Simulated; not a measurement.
Two free-standing sheets computed with an electronic-structure code: HfSi₂N₄ (MoSi2N4-type monolayer, relaxed with r2SCAN, a = 3.028 Å); ZnF₂ (1T monolayer, relaxed with r2SCAN, a = 3.117 Å). Levels count from the vacuum; they are Kohn-Sham or hybrid levels of free sheets, without interface dipoles, strain from stacking or quasiparticle shifts. Computed values alone, no measurements; non-magnetic cells, some hypothetical.

| level | HfSi₂N₄ valence top (eV) | HfSi₂N₄ conduction bottom (eV) | ZnF₂ valence top (eV) | ZnF₂ conduction bottom (eV) |
| --- | --- | --- | --- | --- |
| PBE | -6.21 | -5.10 | -8.87 | -4.21 |
| r2SCAN | -6.51 | -5.00 | -9.32 | -3.91 |
| HSE06 | -7.05 | -4.89 | -10.71 | -3.54 |
| PBE0 | -7.43 | -4.55 | -11.12 | -3.19 |

Problem. Work out the band offsets of the pair with HSE06.

Solution. Valence offset: -7.05 − (-10.71) = 3.66 eV, with HfSi₂N₄ on top. Conduction offset: |-4.89 − (-3.54)| = 1.35 eV, with HfSi₂N₄ lower.

Problem. Which type of alignment is that, and where do carriers collect?

Solution. Type I: both edges of HfSi₂N₄ lie inside the gap of ZnF₂, so electrons and holes collect in HfSi₂N₄. All levels in the table give this type.

Problem. What is the lattice mismatch?

Solution. (3.117 − 3.028)/3.028 = +2.9 %, so a stack forms a moiré pattern or strains both layers.

Problem. Do the edges of HfSi₂N₄ straddle the water redox levels at pH 0, −4.44 and −5.67 eV?

Solution. The conduction bottom, -4.89 eV, lies 0.45 eV below H⁺/H₂, and the valence top, -7.05 eV, 1.38 eV below O₂/H₂O: no.

No spin-orbit coupling is included; it can move band edges with weight on the heavy atoms by tenths of an eV.

The meshes of the hybrids are coarse, so their gaps aren't converged to the digits shown.

For some runs the program warns that the potential is rough where the density is thin, which bears on empty states near the vacuum.

Time and hardware: 12 timed runs behind this (inputs of 3 to 7 atoms) took 3.4 s to 1.7 min of wall time each (median 17 s), on 2 to 4 threads of AMD EPYC 7R13 (Zen 3) or Arm Neoverse V2, plus one NVIDIA H100 GPU for 4 of the runs. Among them: PBE band structure (2 runs), 3.4 to 6.8 s each on 2 to 4 threads; HSE06 single point (2 runs), 21 to 99 s each on 2 to 4 threads, plus one NVIDIA H100 GPU for one of the runs. This isn't a like-for-like benchmark. The hosts were shared with other jobs. The program was a development build.
